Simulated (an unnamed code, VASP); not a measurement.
Two plane-wave programs on Co

```xyz
2
Lattice="0.0000 2.3969 2.3969 2.3969 0.0000 2.3969 2.3969 2.3969 0.0000" Properties=species:S:1:pos:R:3 pbc="T T T"
Co    0.5992    0.5992    0.5992
Co    4.1946    4.1946    4.1946
```

Alike in both runs: functional LDA; k mesh 11 × 11 × 11; occupations fermi-dirac, width 0.1 eV; no spin polarisation.

The unnamed code relaxed the structure, and its values are those at the end. VASP's run is a single point on that final structure, the one shown.

|  | VASP | unnamed code |
| --- | --- | --- |
| version | VASP 6.6.1 | unnamed code |
| potentials or method | VASP PAW LDA potentials, release 64 (Co) | plane waves (420 eV) with PAW, scalar-relativistic |
| plane-wave cutoff (eV) | 520 | 420 |
| valence electrons in the cell | 18 | 34 |

The unnamed code gave:

| Quantity | Value |
| --- | --- |
| pressure (GPa) | 0.0 |

Problem. Estimate VASP's values.

Solution. Pressure (GPa): -1.7.

The two sets of potentials don't hold the same shells in valence. The unnamed code warned: «pseudo_functional_mismatch».

Caveats: the run has no spin polarisation. Spin polarisation is off, so any magnetic state and its effect on volume and gap are missing.

Cost of the runs:

- unnamed code: 6.4 s of wall time on 2 threads of an Arm Neoverse V2, started by `dft run input.yaml --threads 2 --pin off --max-ram 5120MiB --backend cpu --events-out ev --progress --plain --runs-dir out`.

Each time is that of a single run on a host shared with other jobs, which can slow it. The unnamed code's time covers its whole relaxation, of 7 steps. The unnamed code was a development build.
